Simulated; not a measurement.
# Two states of CsCoCl₃

```
Cs Co Cl
1.0
     7.23341    0.00000    0.00000
     0.04195    5.98755    0.00000
     0.00000    0.00000   17.91483
Cs Co Cl
2 2 6
Cartesian
  1.6764 4.5877 5.2654
  1.7983 1.4529 1.2984
  5.4067 5.8794 3.0323
  5.4657 2.9712 3.3879
  3.6676 1.6492 3.9685
  5.0678 4.4270 5.0768
  7.1253 1.4360 3.9741
  7.0914 4.8502 2.1164
  5.3840 1.2357 1.4931
  3.7336 4.7067 2.1360
```

The numbers come from plane-wave PAW DFT: r2SCAN, 500 eV, 3×3×1 (shifted by 0.5, 0, 0 steps) k points, fermi-dirac occupations (width 0.1 eV). Nothing was relaxed.

State A: Co3 up, Co4 down (collinear spin). State B: Co3 up, Co4 up (collinear spin).

Q: Which state is lower, and how do they differ?

A: State A is lower by 2.6 meV an atom at zero smearing.

```tsv
state	free energy (meV/atom)	largest moment in a small sphere (μB)	net moment (μB/cell)	gap on mesh (eV)	pressure (GPa)	largest force (eV/Å)
A	0.0	2.52	0.00	1.22	1.4	4.74
B	2.5	2.54	6.00	1.18	1.4	4.84
```

Origin: a slab in vacuum, so it need not be a known compound. Caveats: the exchange-correlation potential is rough where the density is thin; an odd or shifted mesh can miss the band edges, so this level's true gap may be smaller; atoms or cell far from equilibrium; gaps of Fe, Co and Ni magnets come out low on these datasets; stress is the mean over slab and vacuum.

Cost: of two timed runs behind this (inputs of 10 atoms), the shorter took 1.8 min of wall time and the longer 2.2 min, on 4 threads (processor not recorded). The program was a development build.
